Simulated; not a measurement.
The elements of this relaxed trial crystal are hidden behind letters.

```
lattice vectors (Å)
   4.0335    0.0000    0.0000
   0.0000    4.0335    0.0000
   0.0000    0.0000    4.0335
fractional positions
X 0.5000 0.5000 0.5000
Z 0.0000 0.0000 0.3992
Z 0.0000 0.0000 0.6008
Z 0.3992 0.0000 0.0000
Z 0.6008 0.0000 0.0000
Z 0.0000 0.3992 0.0000
Z 0.0000 0.6008 0.0000
```

These are results of DFT PBE, scalar-relativistic, plane waves, PAW, not measurements. Plane waves to 420 eV, a 10×10×10 mesh through Γ for the 7-atom cell and 0.10 eV Gaussian smearing; no spin polarisation.

```
Space group                                 : Pm-3m (No. 221)
Conventional cell                           : a = 4.034 Å
Volume per atom                             : 9.37 Å³
Density                                     : 0.73 g/cm³
Formation energy                            : +0.21 eV/atom
Gap on the 10×10×10 mesh of the 7-atom cell : 0 eV (a metal)
```

Energies are uncorrected and count from the elements' standard states at the same level.

**Question.** X is an s-block element of period 3 and Z is an s-block element of period 1. Which elements are they?

**Answer.** X = Na, Z = H, so the formula is NaH6. Density times volume gives a mean mass of 0.73 × 9.37/1.6605 = 4.1 u per atom, and this set has 4.1 u. Among the elements that the hints allow, only these give it. Na is surrounded by 24 H at 2.88 Å; H has 1 H at 0.81 Å, 4 H at 2.28 Å and 4 Na at 2.88 Å.

The cell is a metal run without spin; a magnetic state may lie lower. A structure relaxed within its symmetry needn't be a true minimum.

Wall-clock times with 7 atoms in the input, where recorded: PBE single point, 0.6 s; PBE cell relaxation (3 runs), 5.1 to 21 s each. They ran on one thread of Arm Neoverse V2. Launch command: `dft run input.yaml --threads 1 --pin off --max-ram 2048MiB --backend cpu --events-out ev --progress --plain --runs-dir out`. The times give a sense of scale, and aren't a controlled comparison. The hosts were shared with other jobs. The program was a development build.
